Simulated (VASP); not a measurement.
# F₂: polarisability of a molecule

F₂, molecule in box, 2 atoms in the cell. R2SCAN; PAW potentials F (PBE set).

Vacuum between images (Å): 13; Field step (eV/Å): 0.02; Starting geometry: molecule relaxed first with the same functional.

## Input

INCAR.step1:
```
SYSTEM = F
ALGO     = Normal         ! electronic algorithm
DIPOL    = 0.5 0.5 0.5  
EDIFF    = 1E-8           ! SCF threshold, eV
EFIELD   = -0.02        
ENCUT    = 525            ! plane-wave cutoff, eV
IDIPOL   = 1            
ISMEAR   = 0              ! smearing method
ISYM     = 0            
LASPH    = .TRUE.         ! aspherical terms in the spheres
LCHARG   = .FALSE.        ! write CHGCAR
LDIPOL   = .TRUE.       
LMIXTAU  = .TRUE.       
LREAL    = .FALSE.        ! projectors in reciprocal space
LWAVE    = .FALSE.        ! write WAVECAR
METAGGA  = R2SCAN         ! meta-GGA
NELM     = 120            ! most SCF steps
PREC     = Accurate       ! precision mode
SIGMA    = 0.01           ! smearing width, eV
```

INCAR.step2, as INCAR.step1 but for:
```
- EFIELD = -0.02
+ EFIELD = 0.02
```

INCAR.step3, as INCAR.step2 but for:
```
- EFIELD = 0.02
- IDIPOL = 1
+ EFIELD = -0.02
+ IDIPOL = 2
```

INCAR.step4, as INCAR.step3 but for:
```
- EFIELD = -0.02
+ EFIELD = 0.02
```

INCAR.step5, as INCAR.step4 but for:
```
- EFIELD = 0.02
- IDIPOL = 2
+ EFIELD = -0.02
+ IDIPOL = 3
```

INCAR.step6, as INCAR.step5 but for:
```
- EFIELD = -0.02
+ EFIELD = 0.02
```

KPOINTS:
```
Automatic mesh
0
Gamma
  1 1 1
  0 0 0
```

POSCAR:
```
F
1.0
   14.2000000000      0.0000000000      0.0000000000
    0.0000000000     14.2000000000      0.0000000000
    0.0000000000      0.0000000000     14.2000000000
F
2
Direct
    0.4578581313      0.5153251769      0.4787042043
    0.5421418687      0.4846748231      0.5212957957
```

Commands (each step's output is kept before the next begins):
```
cat potpaw_PBE.64/F/POTCAR > POTCAR
cp INCAR.step1 INCAR
mpirun -np 4 vasp_gam > vasp.out
rm WAVECAR CHG
cp INCAR.step2 INCAR
mpirun -np 4 vasp_gam > vasp.out
rm WAVECAR CHG
cp INCAR.step3 INCAR
mpirun -np 4 vasp_gam > vasp.out
rm WAVECAR CHG
cp INCAR.step4 INCAR
mpirun -np 4 vasp_gam > vasp.out
rm WAVECAR CHG
cp INCAR.step5 INCAR
mpirun -np 4 vasp_gam > vasp.out
rm WAVECAR CHG
cp INCAR.step6 INCAR
mpirun -np 4 vasp_gam > vasp.out
```

## Result

- Mean polarisability (Å³): 1.26
- Along x, y and z of the box (Å³): 1.61, 1.05, 1.13

VASP 6.6.1 took 1014 s on 4 cores (Intel Xeon 6975P-C (Granite Rapids)), a shared host.
